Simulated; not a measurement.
A series in volume per atom on RuN

Periodic Kohn-Sham DFT of a crystal at fixed atoms; pressure and stress are positive in compression; the energy is the free energy less that of spherical unpolarised free atoms; site moments are those in the method's own spheres, positive along +z. The results are calculated, by an electronic-structure code.

Cell of the first row (space group F-43m, No. 216):
```
CELL_PARAMETERS angstrom
0.00000 2.24280 2.24280
2.24280 0.00000 2.24280
2.24280 2.24280 0.00000
ATOMIC_POSITIONS crystal
Ru 0.00000 0.00000 0.00000
N 0.25000 0.25000 0.25000
```

Settings of every row: method all-electron LAPW; functional PBE; relativity scalar; k mesh 14x14x14; filling fermi-dirac; smearing width 0.08 eV; basis error target 1 meV/atom; nucleus gaussian.

Atom start moment: 0 on all atoms.

Limits: the cell comes from a prototype or a list of computed structures and needn't be the stable phase.

| row | volume per atom (Å³) | energy less free atoms (eV/atom) | pressure (GPa) |
| --- | --- | --- | --- |
| 1 | 11.282 | -8.5455 | 11.749 |
| 2 | 11.517 | -8.5581 | 5.54 |
| 3 | 11.752 | ? | ? |
| 4 | 11.988 | -8.5584 | -4.969 |
| 5 | 12.223 | -8.5478 | -9.4 |

Question: what energy less free atoms and pressure should row 3 give?

Worked fit of energy less free atoms. Take u = (V_r/V)^(2/3) − 1 with V_r = 11.752 Å³ an atom, which is twice the finite (Eulerian) strain; such expansions in the strain, on which the Birch-Murnaghan equation of state is built, carry the rest volume and the bulk modulus. The shown rows have u = 0.02758, 0.01356, -0.01317, -0.02586. Least squares give energy less free atoms = −8.56212 + 0.0052 × u + 21.64 × u² eV/atom; a straight line predicts inner rows, each left out in turn, worse (root mean square 0.0089 against 8.1e-05 eV/atom). All shown rows lie on it to the printed digit. Its lowest point lies at u = -0.0001, or V = 11.75 Å³ an atom, and the curvature there gives the bulk modulus at fixed shape and fractions, B = (4/9)(1 + u)² E″(u)/V = 262 GPa. The withheld row has u = 0, so the fit gives −8.56212 + 0.0052 × (0) + 21.64 × (0)² = -8.5621 eV/atom.

The calculation gave -8.5621 eV/atom. The fit meets it to the printed digit.

Worked fit of pressure. Take u = (V_r/V)^(2/3) − 1 with V_r = 11.752 Å³ an atom, which is twice the finite (Eulerian) strain; such expansions in the strain, on which the Birch-Murnaghan equation of state is built, carry the rest volume and the bulk modulus. The shown rows have u = 0.02758, 0.01356, -0.01317, -0.02586. Least squares give pressure = −0.0009 + 393.529 × u + 1171.6 × u² GPa; a straight line predicts inner rows, each left out in turn, worse (root mean square 0.48 against 0.028 GPa). The rows lie off it by 0.005, -0.011, 0.011, -0.006 (root mean square 0.0087 GPa). The pressure vanishes at u = 0.0000, or V = 11.75 Å³ an atom, and there the bulk modulus at fixed shape and fractions is B = −V dP/dV = (2/3)(1 + u) dP/du = 262 GPa. The withheld row has u = 0, so the fit gives −0.0009 + 393.529 × (0) + 1171.6 × (0)² = -0.001 GPa.

The calculation gave -0.009 GPa. The fit lies 0.008 GPa (89 % of the value, 0.038 % of the column's range) above it; its largest miss of a shown row is 0.011 GPa.

Cost: 5 timed runs behind this (inputs of 2 atoms) took 42 to 50 s of wall time each (median 43 s), on one thread of Arm Neoverse V1. Launch command: `dft run input.yaml --threads 1 --pin off --max-ram 2048MiB --backend cpu --events-out ev --progress --plain --runs-dir out`. The hosts were shared, so the times are rough. The program was a development build.
